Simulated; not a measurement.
The elements of this relaxed trial crystal are hidden behind letters.

```
lattice vectors (Å)
   4.5566    0.0000    0.0000
  -2.2783    3.9462    0.0000
   0.0000    0.0000    8.5882
fractional positions
X 0.7555 0.5492 0.4623
X 0.4508 0.2064 0.7957
X 0.5492 0.7555 0.5377
X 0.7936 0.2445 0.1290
X 0.2445 0.7936 0.8710
X 0.2064 0.4508 0.2043
Z 0.7385 0.2187 0.6194
Z 0.2187 0.7385 0.3806
Z 0.2615 0.4801 0.7140
Z 0.7813 0.5199 0.9527
Z 0.4801 0.2615 0.2860
Z 0.5199 0.7813 0.0473
```

Theory: DFT PBE, scalar-relativistic, plane waves, PAW. Cutoff 420 eV, Γ-centred 6×6×4 mesh (12-atom cell), Gaussian smearing of 0.02 eV, no spin polarisation.

```
Space group                               : P3_121 (No. 152)
Conventional cell                         : a = 4.557 Å, c = 8.588 Å
Volume per atom                           : 12.87 Å³
Density                                   : 2.70 g/cm³
Formation energy                          : −0.235 eV/atom
Gap on the 6×6×4 mesh of the 12-atom cell : 1.74 eV
```

Energies are uncorrected and count from the elements' standard states at the same level.

Question: X is a p-block element of period 2 and Z is a p-block element of period 3. Which elements are they?

Answer: X = B, Z = P, so the formula is BP. Density times volume gives a mean mass of 2.70 × 12.87/1.6605 = 20.9 u per atom, and this set has 20.9 u. Among the elements that the hints allow, noble gases aside, only these give it. B has 1 B at 1.75 Å and 3 P at 1.97–1.99 Å; P is surrounded by 3 B at 1.97–1.99 Å and 1 P at 2.22 Å.

Kohn–Sham gaps at this level usually fall short of measured ones. This cell was reached by moving the atoms of another relaxed cell at random and relaxing again, last within the group found; it had no such test of its own.

Wall time of the runs with 12 atoms in the input, where recorded: PBE single point, 12 s; PBE cell relaxation (3 runs), 28 s to 2.7 min each. They ran on one thread of Arm Neoverse N1. Launch command: `dft run input.yaml --threads 1 --pin off --max-ram 2560MiB --backend cpu --events-out ev --progress --plain --runs-dir out`. The times give a sense of scale, and aren't a controlled comparison. The hosts were shared, and the program was a development build.
